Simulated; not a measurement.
**How far is PAW off for LiAg?**

```
CELL_PARAMETERS angstrom
2.87813 0.00000 0.00000
0.00000 2.87813 0.00000
0.00000 0.00000 3.45873
ATOMIC_POSITIONS crystal
Ag 0.00000 0.00000 0.00000
Li 0.50000 0.50000 0.50000
```

Atom numbers follow the list: Ag1, Li2.

The structure comes from a relaxation in the same program, started in the L10 type, and has space group P4/mmm. Whether it is a known phase or the ground state wasn't checked.

Methods: DFT, LDA, PAW with the program's default frozen-core files, scalar-relativistic; DFT, LDA, all-electron PAW with datasets made for the crystal, scalar-relativistic; DFT, LDA, all-electron LAPW, scalar-relativistic.

For PAW: a Γ-centred 14×14×11 k mesh, Fermi–Dirac smearing of 0.08 eV, cutoff 420 eV, no spin polarisation; the PAW files were made with PBE, and the program remakes their frozen cores for this functional. The crystal-made all-electron datasets (AE datasets) take a cutoff of 260 eV at this cell. LAPW targets a basis error of 0.5 meV/atom. The runs share mesh, smearing and spin set-up. Plane-wave (PAW) pressures include the program's estimate of the Pulay term.

Stress and pressure are positive in compression.

Spin–orbit coupling is left out, which moves gradients at and beside heavy atoms by some per cent and at worst by a factor of two.

In a metal, gradients converge slowly with the k mesh: the values move by tens of per cent from one mesh to another, at times in sign, so only the comparison on one mesh counts.

Levels count from the Fermi level.

| quantity | PAW | AE datasets | LAPW |
| --- | --- | --- | --- |
| pressure (GPa) | -0.01 | 0.00 | 0.00 |
| highest filled level at Γ (eV) | -3.644 | -3.645 | -3.645 |
| lowest empty level at Γ (eV) | 3.901 | 3.899 | 3.899 |
| highest filled level at Z (eV) | -2.003 | -2.003 | -2.003 |
| lowest empty level at Z (eV) | 12.734 | 12.743 | 12.743 |
| field gradient Vzz at Ag1 (10²¹ V/m²) | 5.03 | 5.08 | – |

Time and hardware: 3 timed runs behind this (inputs of 2 atoms) took 35 to 80 s of wall time each, on one thread of Intel Xeon at 2.5 GHz (Skylake/Cascade Lake). Launch command: `dft run input.yaml --threads 1 --pin off --max-ram 2048MiB --backend cpu --events-out ev --progress --plain --runs-dir out`. The hosts were shared, so the times are rough. The program was a development build.
